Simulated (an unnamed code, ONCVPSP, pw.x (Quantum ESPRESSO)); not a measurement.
# Equation-of-state test of one ONCV potential (Si (Z = 14))

```json
{
 "Element": "silicon",
 "Generator": "ONCVPSP 4.0.1",
 "Type": "optimised norm-conserving Vanderbilt (ONCV)",
 "Functional": "PBE",
 "Relativity": "scalar-relativistic",
 "Frozen core": "[Ne]",
 "Valence charge": "4",
 "Reference configuration": "3s2 3p2",
 "Partial waves": "3s: rc 1.75 bohr, ncon 4, nbas 8, qcut 4.3 1/bohr, 2 projectors, debl 0.8 Ha; 3p: rc 1.70 bohr, ncon 4, nbas 8, qcut 4.2 1/bohr, 2 projectors, debl 3.7 Ha; d scattering state at 0.17 Ha: rc 1.40 bohr, ncon 3, nbas 7, qcut 6 1/bohr, 2 projectors, debl 0.6 Ha",
 "Local potential": "polynomial inside 1.00 bohr (lpopt 5, dvloc0 3 Ha)",
 "Core correction": "Teter function fitted to the true core (icmod 2), fcfact 0.4"
}
```

Crystal test: sc Si in pw.x 7.5, no spin, 13³ k-points, Fermi–Dirac smearing 0.01 Ry, cutoffs 50/200 Ry. The reference is all-electron LAPW (unnamed code) with the same functional, mesh and smearing; V0 and B0 come from Birch–Murnaghan fits to the pressures at five volumes. Errors are pseudo minus all-electron; Δ is the rms difference of the E(V) curves that follow from these fits, minima aligned, over ±6 % about the mean V0. Mesh and smearing are coarse, so the numbers serve the comparison and aren't converged zero-temperature values; the lattice is a test structure that the element need not adopt.

All-electron: a0 = 2.536 Å (V0 = 16.31 Å³/atom), B0 = 99.3 GPa.

Q: How far does the potential miss the all-electron equation of state?

A: mean pressure error (GPa): -0.15; a0 (Å): 2.535; a0 error (%): -0.05; B0 error (%): -0.5; Δ (meV/atom): 0.6.

```tsv
V (Å³/atom)	P all-electron (GPa)	P pseudo (GPa)
15.506	5.60	5.38
15.914	2.57	2.39
16.322	-0.08	-0.23
16.730	-2.40	-2.52
17.138	-4.42	-4.52
```

The run at the middle volume (84 k-points, 5 iterations) took about 7.1 s on one core of a shared host (Intel(R) Xeon(R) Processor @ 2.60GHz, 24 threads, 32 GiB, load 9).
